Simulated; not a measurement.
This Cd2HgO3 structure is the end of a relaxation. The cell was found from a structure generator's guess, not taken from experiment.

These are results of an electronic-structure code, DFT PBE, scalar-relativistic, plane waves, PAW, not measurements. Cutoff 420 eV, Γ-centred mesh, Gaussian smearing, no spin polarisation.

```
CELL_PARAMETERS angstrom
3.01776 -1.74152 0.00000
3.01776 1.74152 0.00000
-2.06204 0.00000 9.00116
ATOMIC_POSITIONS crystal
Cd 0.21738 0.21738 0.14885
Cd 0.78262 0.78262 0.85115
Hg 0.00000 0.00000 0.50000
O 0.92850 0.92850 0.27838
O 0.50000 0.50000 0.00000
O 0.07150 0.07150 0.72162
```

Formation energies are uncorrected and refer to the elements' standard structures at the same level (O₂ as a molecule). The references include crystalline Hg.

Question: Find its symmetry and describe it.

Answer: C2/m (No. 12). Conventional cell: a = 6.036 Å, b = 3.483 Å, c = 9.234 Å, β = 102.9°. Cd has 6 O at 2.32–2.42 Å; around Hg lie 2 O at 1.99 Å; O on a site of symmetry m has 1 Hg at 1.99 Å and 3 Cd at 2.32–2.33 Å; O on a site of symmetry 2/m has 6 Cd at 2.42 Å.

Question: What is its formation energy per atom?

Answer: −0.80 eV/atom. Whether it is stable depends on the other phases of the system, which aren't compared here.

Question: Is it a metal?

Answer: There is no gap on the 12×12×4 mesh, but valence and conduction bands overlap by only 0.09 eV, so at this level it is a semimetal.

The last run used a 12×12×4 mesh (in the run's order of axes) for its 6-atom cell and Gaussian smearing of 0.10 eV. Spin–orbit coupling, which can matter for Hg, is left out. This cell was reached by moving the atoms of another relaxed cell at random and relaxing again, last within the group found; it had no such test of its own.

Wall-clock times with 6 atoms in the input, where recorded: PBE single point, 1.4 s; PBE cell relaxation, 35 s. They ran on 4 threads of Intel Xeon Platinum 8375C (Ice Lake). Launch command: `dft run input.yaml --threads 4 --pin off --max-ram 8192MiB --backend cpu --events-out ev --progress --plain --runs-dir out`. The times give a sense of scale, and aren't a controlled comparison. The hosts were shared with other jobs. The program was a development build.
